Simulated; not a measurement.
Calculated field gradients at the nuclei for Sn₂S₃ at a changed volume

The cell is an entry of the Crystallography Open Database (COD), relaxed with PBE at fixed cell and then changed (volume scaled by 1.06, ions relaxed).

Space group Pnma (No. 62); a = 9.0378, b = 3.8205, c = 14.2950 Å.

```csv
site,Wyckoff,site symmetry,x,y,z
Sn1,4c,.m.,0.1631,0.2500,0.9496
Sn5,4c,.m.,0.4792,0.7500,0.8346
S9,4c,.m.,0.2856,0.2500,0.7906
S13,4c,.m.,0.9816,0.7500,0.8941
S17,4c,.m.,0.3377,0.7500,0.0050
```

One atom of each set is listed.

Method: Kohn–Sham DFT, PBE, plane waves and PAW, scalar-relativistic, 420 eV cutoff, Γ-centred 4×9×3 k-points, Fermi–Dirac smearing 0.02 eV.

V_zz is the principal component of the electric field gradient with the largest magnitude, η = (V_xx − V_yy)/V_zz and C_Q = eQV_zz/h. ν_Q = 3|C_Q|/[2I(2I − 1)].

³³S: I = 3/2, Q = -69.40 mb. Nuclear quadrupole moments: year-2017 set (Pyykkö).

| site | atoms | first shell | C_Q (MHz) | η | ν_Q (MHz) |
| --- | --- | --- | --- | --- | --- |
| S9 | 4 | 3 Sn at 2.53–2.67 Å | -9.68 | 0.34 | 4.84 |
| S13 | 4 | 3 Sn at 2.59–2.64 Å; also 1 Sn at 3.27 Å | 8.04 | 0.42 | 4.02 |
| S17 | 4 | 3 Sn at 2.60–2.75 Å | 9.05 | 0.99 | 4.53 |

Sn has no stable isotope with a ground-state quadrupole moment in the table, so these sites are left out.

Without spin–orbit coupling (the program notes it for Sn) the gradients can shift by some per cent, and by up to a factor of two, as the program warns. Where η is near 1 the sign of V_zz means little.

Timing: the run behind this (20 atoms in its input) took 2.4 min (wall time) on 4 threads of Arm Neoverse V1, with a peak memory of 2.3 GiB. Launch command: `dft run input.yaml --threads 4 --pin off --max-ram 8192MiB --backend cpu --events-out ev --progress --plain --runs-dir out`. The host was shared, so the time is rough. The program was a development build.
